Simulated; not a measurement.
Stability checks on a candidate for Al₅Ni₃Pd₂

The cell was found from a structure generator's guess, not taken from experiment.

Computed with DFT PBE, scalar-relativistic, plane waves, PAW. Settings of the last relaxation (10-atom cell): 420 eV, 14×14×4 k points, Gaussian smearing of 0.10 eV, no spin polarisation.

```
Al Ni Pd
1.0
     2.94420    0.00000    0.00000
     0.00000    2.94420    0.00000
     0.00000    0.00000   15.11143
Al Ni Pd
5 3 2
Direct
  0.50000 0.50000 0.78098
  0.50000 0.50000 0.00000
  0.50000 0.50000 0.21902
  0.50000 0.50000 0.40611
  0.50000 0.50000 0.59389
  0.00000 0.00000 0.68746
  0.00000 0.00000 0.31254
  0.00000 0.00000 0.50000
  0.00000 0.00000 0.89060
  0.00000 0.00000 0.10940
```

The zero of energy is the elements' standard structures at the same level; no fitted shifts are applied.

Question: These tests were run: energy against the elements; random kick, then relaxation without symmetry; phonons at Γ. What do they show?

Answer:

```csv
test,result
energy against the elements,−0.73 eV/atom
"random kick, then relaxation without symmetry",returns
phonons at Γ,lowest optical mode 73 cm⁻¹
```

It fails none of these tests. Other phases of the system weren't compared here, so this isn't yet thermodynamic stability. Phonons away from Γ weren't computed.

Trial moments died out on the coarse mesh, so the last step has no spin; another magnetic start might hold. The kick test ran on a coarse mesh. The run for the phonons used a 14×14×4 k mesh and Fermi–Dirac smearing of 0.15 eV.

Wall-clock times, where recorded: PBE single point (10 atoms), 26 s; PBE cell relaxation (2 runs, 10 atoms), 90 s to 3 min each; PBE phonon run, 25 min. They ran on 4 threads of Intel Xeon at 2.5 GHz (Skylake/Cascade Lake). Launch command: `dft run input.yaml --threads 4 --pin off --max-ram 8192MiB --backend cpu --events-out ev --progress --plain --runs-dir out`. The times give a sense of scale, and aren't a controlled comparison. The hosts were shared with other jobs. The program was a development build.
